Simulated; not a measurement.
A run on Ba3MgF8 on the sites of the fluorite structure (relaxed group Cmmm) left the output below. It starts from the PBE minimum.

The cell given to it:
```xyz
12
Lattice="4.0811 -5.9505 0.0000 4.0811 5.9505 0.0000 0.0000 0.0000 4.4070" Properties=species:S:1:pos:R:3 pbc="T T T"
Mg    0.0000    0.0000    0.0000
F     4.0811    1.4172    2.2035
F     4.0811    4.6104    2.2035
Ba    2.0405   -2.9753    2.2035
F     6.4576   -1.3549    0.0000
F     6.4576    1.3549    0.0000
Ba    2.0405    2.9753    2.2035
F     1.7046   -1.3549    0.0000
F     1.7046    1.3549    0.0000
Ba    4.0811    0.0000    0.0000
F     4.0811   -4.6104    2.2035
F     4.0811   -1.4172    2.2035
```

Output, abridged:
```
Crystal: 12 atoms, lattice volume = 214.041 Å³
Basis set: ecut = 500 eV, 5419 PW (Γ)
Bands: 60, of which v1, the nominal top of the filled ones, is band 48 counted from 1 (47 counted from 0)
Symmetry: 8 space group operations
Space group: Cmmm (ITA 65)
k-points: 28 of 96
preconditioner: auto → Resta (q_TF=auto, 2.387 Å⁻¹)  ε∞=2.9  [insulator: Δε(μ)=6.083 eV  σ=0.020 eV  ℏωp=23.8 eV]
SCF 1 converged in 8 iterations: F = -26321.773435 eV  dr2 = 1.88e-8
relax step 1: F+E_penalty+E_count = -26321.77343533 eV  max|allowed force component| = 6.015e-2 eV/Å  Δτ_max = 0.0000 Å  P = -1.815 GPa  Ω = 214.041 Å³
SCF 2 converged in 7 iterations: F = -26321.761655 eV  dr2 = 2.57e-7
relax step 2: F+E_penalty+E_count = -26321.76165535 eV  max|allowed force component| = 2.579e-1 eV/Å  Δτ_max = 0.0277 Å  P = +2.108 GPa  Ω = 202.073 Å³  (rejected)
SCF 3 converged in 11 iterations: F = -26321.813560 eV  dr2 = 1.48e-11
relax step 3: F+E_penalty+E_count = -26321.81356015 eV  max|allowed force component| = 2.231e-2 eV/Å  Δτ_max = 0.0177 Å  P = -0.446 GPa  Ω = 209.077 Å³
SCF 4 converged in 6 iterations: F = -26321.816567 eV  dr2 = 1.04e-7
relax step 4: F+E_penalty+E_count = -26321.81656724 eV  max|allowed force component| = 9.886e-3 eV/Å  Δτ_max = 0.0057 Å  P = +0.037 GPa  Ω = 207.487 Å³
SCF 5 converged in 5 iterations: F = -26321.816563 eV  dr2 = 4.26e-9
relax step 5: F+E_penalty+E_count = -26321.81656287 eV  max|allowed force component| = 4.660e-3 eV/Å  Δτ_max = 0.0015 Å  P = +0.001 GPa  Ω = 207.602 Å³
SCF 6 converged in 5 iterations: F = -26321.813084 eV  dr2 = 1.02e-10
relax step 6: F+E_penalty+E_count = -26321.81308371 eV  max|allowed force component| = 4.382e-3 eV/Å  Δτ_max = 0.0000 Å  P = +0.021 GPa  Ω = 207.602 Å³  (SCF on a basis re-selected at this cell)
Free energy (F): -26321.813084 eV
Fermi energy:    6.766480 eV
--- Per-component energies (eV) ---
  E_band       = -766.868137
  E_kinetic    = 2257.361549
  E_local      = -7557.216940
  E_nonlocal   = 844.344044
  E_hartree    = 2862.809719
  E_xc         = -1141.333763
  E_vxc        = -1425.152423
  E_paw        = -17675.693614
  E_vpaw       = -705.775169
  E_vtau       = 93.942413
  E_ewald      = -5912.026236
  E_core_change = -0.066093
--- Forces (eV/Å), atoms counted from 1 ---
  atom   1  Mg      0.00000      0.00000      0.00000
  atom   2  F       0.00000      0.00227      0.00000
  atom   3  F       0.00000    -0.00438      0.00000
  atom   4  Ba      0.00000      0.00000      0.00000
  atom   5  F       0.00196    -0.00167      0.00000
  atom   6  F       0.00196      0.00167      0.00000
  atom   7  Ba      0.00000      0.00000      0.00000
  atom   8  F     -0.00196    -0.00167      0.00000
  atom   9  F     -0.00196      0.00167      0.00000
  atom  10  Ba      0.00000      0.00000      0.00000
  atom  11  F       0.00000      0.00438      0.00000
  atom  12  F       0.00000    -0.00227      0.00000
--- Stress (GPa, compression-positive) ---
        0.009397       0.000000       0.000000
        0.000000       0.027995       0.000000
        0.000000       0.000000       0.024852
  P = ⅓ Tr σ = 0.0207 GPa (0.207 kbar)
--- Relaxed structure (5 steps of the walk, 4 accepted, 1 SCFs on fresh bases) ---
  F+E_penalty+E_count = -26321.81308371 eV   max|allowed force component| = 4.382e-3 eV/Å
  cell:  # Å, volume = 207.6022 Å³
    - [4.044840, -5.896630, 0.000000]
    - [4.044840, 5.896630, 0.000000]
    - [0.000000, 0.000000, 4.352078]
  atoms:
    - { symbol: Mg, position: [0.000000, 0.000000, 0.000000] }
    - { symbol: F, position: [0.381292, 0.618708, 0.500000] }
    - { symbol: F, position: [0.110783, 0.889217, 0.500000] }
    - { symbol: Ba, position: [0.500000, 0.000000, 0.500000] }
    - { symbol: F, position: [0.906045, 0.678851, 0.000000] }
    - { symbol: F, position: [0.678851, 0.906045, 0.000000] }
    - { symbol: Ba, position: [0.000000, 0.500000, 0.500000] }
    - { symbol: F, position: [0.321149, 0.093955, 0.000000] }
    - { symbol: F, position: [0.093955, 0.321149, 0.000000] }
    - { symbol: Ba, position: [0.500000, 0.500000, 0.000000] }
    - { symbol: F, position: [0.889217, 0.110783, 0.500000] }
    - { symbol: F, position: [0.618708, 0.381292, 0.500000] }
```

Question: Write the input file that gave this output.

Answer:
```yaml
crystal:
  # lattice and atoms as above
kpoints:
  mp_grid: { grid: [4, 4, 6] }
hamiltonian:
  xc: r2scan
scf:
  occupations: { method: fermi_dirac, width: 0.02 }
relax:
  f_tol: 0.005
  cell: {}
```
The term E_vtau belongs to a meta-GGA, which reads the kinetic-energy density. The relax steps with a changing cell volume need the relax block with cell. Close relatives of this functional can't be ruled out from these lines alone. This is the file that was run, less any keys that only write grids; thresholds and some counts can't be read off the log exactly.

Wall time 29 s on 1 × NVIDIA H100 80GB HBM3 with 2 threads of AMD EPYC 7R13 Processor (Zen 3) (shared host), load about 1.9 per core; peak host memory 1.2 GiB.

Note: simulated data, non-magnetic, for a generated structure that need not be the stable one.
